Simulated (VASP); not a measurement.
# SiGe in VASP: notebook

Runs on SiGe. Level: PBE+D3(BJ). Tasks: single point.

Everything below comes from runs of VASP 6.6.1. Logs are shortened: lines on timing, memory, paths and dates and some standing lists are left out, and cuts for length are marked.

**1. Starting point**

The cell holds a slab with vacuum, 2 atoms: a = 3.876 Å, b = 3.876 Å, c = 28.000 Å, α = 90.00°, β = 90.00°, γ = 120.00°.

The cell was built by a generator and needn't be a form met in nature.

**2. Single point, PBE+D3(BJ)**

Input file INCAR:

```
ALGO = Fast ; DIPOL = 0.5 0.5 0.500
EDIFF = 1E-6 ; ENCUT = 520
GGA = PE ; IDIPOL = 3
ISIF = 2 ; ISMEAR = 0
IVDW = 12 ; LASPH = True
LCHARG = True ; LDIPOL = True
LELF = True ; LREAL = False
LVACPOTAV = True ; LVHAR = True
LWAVE = False ; NBANDS = 16
NELM = 100 ; PREC = Accurate
SIGMA = 0.1
```

Input file KPOINTS:

```
k-points
0
Gamma
  12 12 1
```

Input file POSCAR:

```
SiGe
1.0
    3.8760000000      0.0000000000      0.0000000000
   -1.9380000000      3.3567144651      0.0000000000
    0.0000000000      0.0000000000     28.0000000000
Si Ge
1 1
Direct
    0.3333333333      0.6666666667      0.5051071429
    0.6666666667      0.3333333333      0.4948928571
```

Potentials or basis: VASP PAW PBE potentials, release 64 (Si, Ge_d).

On the command line:

```
cat potpaw_PBE.64/Si/POTCAR potpaw_PBE.64/Ge_d/POTCAR > POTCAR
mpirun -np 1 vasp_std > vasp.out
```

OUTCAR:

```text
EDIFF = 1E-6
   ENCUT = 520
   GGA = PE
   ISIF = 2
   ISMEAR = 0
   IVDW = 12
   LASPH = True
   LREAL = False
   NELM = 100
   PREC = Accurate
 IVDW          = 12

 ion  position               nearest neighbor table
   1  0.333  0.667  0.505-   2 2.26   2 2.26   2 2.26
   2  0.667  0.333  0.495-   1 2.26   1 2.26   1 2.26

  LATTYP: Found a hexagonal cell.
 ALAT       =     3.8760000000
 C/A-ratio  =     7.2239422085

  Lattice vectors:

 A1 = (   3.8760000000,   0.0000000000,   0.0000000000)
 A2 = (  -1.9380000000,   3.3567144651,   0.0000000000)
 A3 = (   0.0000000000,   0.0000000000,  28.0000000000)

Analysis of symmetry for initial positions (statically):
=====================================================================
 Subroutine PRICEL returns:
 Original cell was already a primitive cell.

 Routine SETGRP: Setting up the symmetry group for a
 hexagonal supercell.

 Subroutine GETGRP returns: Found  6 space group operations
 (whereof  6 operations were pure point group operations)
 out of a pool of 24 trial point group operations.

The static configuration has the point symmetry C_3v.

Analysis of symmetry for dynamics (positions and initial velocities):
=====================================================================
 Subroutine PRICEL returns:
 Original cell was already a primitive cell.

 Routine SETGRP: Setting up the symmetry group for a
 hexagonal supercell.

 Subroutine GETGRP returns: Found  6 space group operations
 (whereof  6 operations were pure point group operations)
 out of a pool of 24 trial point group operations.

The dynamic configuration has the point symmetry C_3v.

 Subroutine INISYM returns: Found  6 space group operations
 (whereof  6 operations are pure point group operations),
 and found     1 'primitive' translations

----------------------------------------------------------------------------------------

                                     Primitive cell

  volume of cell :     364.2975

  direct lattice vectors                    reciprocal lattice vectors
     3.876000000  0.000000000  0.000000000     0.257997936  0.148955178  0.000000000
    -1.938000000  3.356714465  0.000000000     0.000000000  0.297910356  0.000000000
     0.000000000  0.000000000 28.000000000     0.000000000  0.000000000  0.035714286

  length of vectors
     3.876000000  3.876000000 28.000000000     0.297910356  0.297910356  0.035714286

  position of ions in fractional coordinates (direct lattice)
     0.333333333  0.666666667  0.505107143
     0.666666667  0.333333333  0.494892857

[... 78 lines left out ...]
   POTIM  = 0.5000    time-step for ionic-motion
   TEBEG  =    0.0;   TEEND  =   0.0 temperature during run
   PSTRESS=    0.0 pullay stress
   NELECT =      18.0000    total number of electrons
   NUPDOWN=      -1.0000    fix difference up-down
   EMIN   =  10.00;   EMAX   =-10.00  energy-range for DOS
   EFERMI =   0.00;   METHOD = LEGACY
   ISMEAR =     0;   SIGMA  =   0.10  broadening in eV -4-tet -1-fermi 0-gaus
   EFERMI_NEDOS =   21; number of points for ismear=-14 and -15
   IALGO  =     68    algorithm
   IMIX   =      4    mixing-type and parameters
     AMIX     =   0.40;   BMIX     =  1.00
     AMIX_MAG =   1.60;   BMIX_MAG =  1.00
  volume/ion in A,a.u.               =     182.15      1229.20
  Fermi-wavevector in a.u.,A,eV,Ry     =   0.600731  1.135218  4.910045  0.360878
  Thomas-Fermi vector in A             =   1.652700
   LORBIT       =      0    0 simple, 1 ext, 2 COOP (PROOUT), +10 PAW based schemes
   GGA     = PE    functional components
   LHFCALC =     F    Hartree Fock is set to
   AEXX    =    0.0000 exact exchange contribution
   IVDW    =    12    specifies the selected vdW correction
   LEPSILON=     F    determine dielectric tensor
   LRPA    =     F    only Hartree local field effects (RPA)
 non-spin polarized calculation
 RMM-DIIS sequential band-by-band and
 Gauss-broadening in eV      SIGMA  =   0.10
  energy-cutoff  :      520.00
  volume of cell :      364.30
 maximum number of plane-waves:      9845
 NGX is ok and might be reduce to    30
   NGX = 15   NGY = 15   NGZ =105

 dipolmoment           0.000000      0.000000     -0.000001 electrons x Angstroem

 number of electron      17.9999988 magnetization

 dipolmoment           0.000000      0.000000      0.003943 electrons x Angstroem

 Free energy of the ion-electron system (eV)
  ---------------------------------------------------
  ext. energy  EPLUGINS =         0.00000000
  ---------------------------------------------------
  free energy    TOTEN  =        -8.65225759 eV

  energy without entropy =       -8.65069697  energy(sigma->0) =       -8.65147728

 E-fermi :  -3.2963     XC(G=0):  -1.6126

 val. band max:       -3.3027600138   @ k =   0.3333   0.3333   0.0000
 cond. band min:      -3.2897966535   @ k =   0.3333   0.3333   0.0000
 fundamental gap:      0.0129633604
 Fermi energy:        -3.2962783336

 k-point     1 :       0.0000    0.0000    0.0000
  band No.  band energies     occupation
      1     -28.0506      2.00000
      2     -28.0290      2.00000
      3     -28.0290      2.00000
      4     -28.0039      2.00000
      5     -28.0039      2.00000
      6     -15.2909      2.00000
[... 338 lines left out ...]
      3     -28.0225      2.00000
      4     -28.0053      2.00000
      5     -28.0042      2.00000
      6     -12.3994      2.00000
[... 8 lines left out ...]
     15       3.9893      0.00000
     16       4.2356      0.00000

------------------------ aborting loop because EDIFF is reached ----------------------------------------

 Edisp (eV)   -0.35325

 E8    (eV) :    -0.1630

  FORCE on cell =-STRESS in cart. coord.  units (eV):
  Direction    XX          YY          ZZ          XY          YZ          ZX
  --------------------------------------------------------------------------------------
  -------------------------------------------------------------------------------------
  Total       1.77870     1.77870     0.10580     0.00000    -0.00000     0.00000
  in kB       7.82270     7.82270     0.46533     0.00000    -0.00000     0.00000
  external pressure =        5.37 kB  Pullay stress =        0.00 kB

 VOLUME and BASIS-vectors are now :
 -----------------------------------------------------------------------------
  energy-cutoff  :      520.00
  volume of cell :      364.30
      direct lattice vectors                 reciprocal lattice vectors
     3.876000000  0.000000000  0.000000000     0.257997936  0.148955178  0.000000000
    -1.938000000  3.356714465  0.000000000     0.000000000  0.297910356  0.000000000
     0.000000000  0.000000000 28.000000000     0.000000000  0.000000000  0.035714286

 POSITION                                       TOTAL-FORCE (eV/Angst)
 -----------------------------------------------------------------------------------
     -0.00000      2.23781     14.14300        -0.000000      0.000000      0.404554
      1.93800      1.11890     13.85700         0.000000     -0.000000     -0.404554
 -----------------------------------------------------------------------------------
    total drift:                               -0.000001      0.000001     -0.001637

  FREE ENERGIE OF THE ION-ELECTRON SYSTEM (eV)
  ---------------------------------------------------
  free  energy   TOTEN  =        -9.0055114955 eV

  energy  without entropy=       -9.0039508725  energy(sigma->0) =       -9.00473118

 vacuum level on the upper side and lower side of the slab         1.201         1.146
```

OSZICAR:

```text
N       E                     dE             d eps       ncg     rms          rms(c)
DAV:   1     0.862920865308E+02    0.86292E+02   -0.79335E+03   736   0.894E+02
DAV:   2    -0.322763697082E+00   -0.86615E+02   -0.82671E+02   736   0.188E+02
DAV:   3    -0.851718989668E+01   -0.81944E+01   -0.81719E+01   808   0.720E+01
[... 13 lines left out ...]
RMM:  17    -0.865222075209E+01   -0.14452E-04   -0.17381E-06   696   0.848E-03    0.638E-04
RMM:  18    -0.865224475403E+01   -0.24002E-04   -0.13825E-06   691   0.711E-03    0.387E-04
RMM:  19    -0.865225192900E+01   -0.71750E-05   -0.51344E-07   675   0.505E-03    0.302E-04
RMM:  20    -0.865225665585E+01   -0.47269E-05   -0.16174E-07   636   0.391E-03    0.241E-04
RMM:  21    -0.865225759181E+01   -0.93596E-06   -0.17509E-07   600   0.340E-03
   1 F= -.90055115E+01 E0= -.90047312E+01  d E =-.156062E-02
```

stdout:

```text
POSCAR found type information on POSCAR SiGe
 POSCAR found :  2 types and       2 ions
 scaLAPACK will be used
 LDA part: xc-table for (Slater+PW92), standard interpolation
 POSCAR, INCAR and KPOINTS ok, starting setup
 FFT: planning ... GRIDC
 FFT: planning ... GRID_SOFT
 FFT: planning ... GRID
 WAVECAR not read
 entering main loop
 -----------------------------------------------------------------------------
|                                                                             |
|           W    W    AA    RRRRR   N    N  II  N    N   GGGG   !!!           |
|           W    W   A  A   R    R  NN   N  II  NN   N  G    G  !!!           |
|           W    W  A    A  R    R  N N  N  II  N N  N  G       !!!           |
|           W WW W  AAAAAA  RRRRR   N  N N  II  N  N N  G  GGG   !            |
|           WW  WW  A    A  R   R   N   NN  II  N   NN  G    G                |
|           W    W  A    A  R    R  N    N  II  N    N   GGGG   !!!           |
|                                                                             |
|     Did not find any points to average over, which means that no vacuum     |
|     field-free region was found. Please increase the size of  your cell     |
|     in the dimension of the dipole correction to obtain accurate            |
|     workfunction values.                                                    |
|                                                                             |
 -----------------------------------------------------------------------------
```

It took 3.1 min on 1 thread of Intel Xeon Platinum 8488C (Sapphire Rapids), shared host; peak memory 0.51 GiB.

What came out:

- Free energy: -9.0055 eV
- Largest force: 0.405 eV/Å
- Band gap on the k mesh: 0.01 eV, direct
- Dispersion energy per atom: -0.177 eV
- Ionisation potential of the upper face: 4.50 eV

Forces on the atoms (eV/Å):
```
Si   0.000  0.000  0.405
Ge   0.000  0.000 -0.405
```

As with any semilocal functional, this PBE gap is likely too small.

**3. Single point, PBE+D3(BJ)**

This run uses another cell than the first one, of 191.77 Å³/atom, 1.053 times its volume.

Input file INCAR:

```
  ALGO = Normal
  DIPOL = 0.5 0.5 0.500
  EDIFF = 1E-6
  ENCUT = 520
  GGA = PE
  IDIPOL = 3
  ISIF = 2
  ISMEAR = 0
  IVDW = 12
  LASPH = T
  LCHARG = F
  LDIPOL = T
  LREAL = F
  LWAVE = F
  NBANDS = 16
  NELM = 100
  PREC = Accurate
  SIGMA = 0.1
```

KPOINTS is that of step 2.

Input file POSCAR:

```
SiGe
1.0
    3.9770000000      0.0000000000      0.0000000000
   -1.9885000000      3.4441830309      0.0000000000
    0.0000000000      0.0000000000     28.0000000000
Si Ge
1 1
Direct
    0.3333333333      0.6666666667      0.5000000000
    0.6666666667      0.3333333333      0.5000000000
```

Potentials or basis: VASP PAW PBE potentials, release 64 (Si, Ge_d).

On the command line:

```
cat potpaw_PBE.64/Si/POTCAR potpaw_PBE.64/Ge_d/POTCAR > POTCAR
mpirun -np 1 vasp_std > vasp.out
```

Wall time 2.4 min (1 thread of Intel Xeon Platinum 8488C (Sapphire Rapids), shared host); peak memory 0.5 GiB.

The run converged. Its results:

- Free energy: -8.9816 eV
- Band gap on the k mesh: none (metal or under the smearing width)
- Dispersion energy per atom: -0.168 eV

Levels at points of the mesh, in eV from the Fermi level:
```tsv
k point	band 7	band 8	band 9	band 10	band 11	band 12
(0.00, 0.00, 0.00)	-3.07	-1.76	-1.76	0.08	2.84	2.84
(0.50, 0.00, 0.00)	-7.86	-3.19	-0.99	0.52	0.77	5.88
```
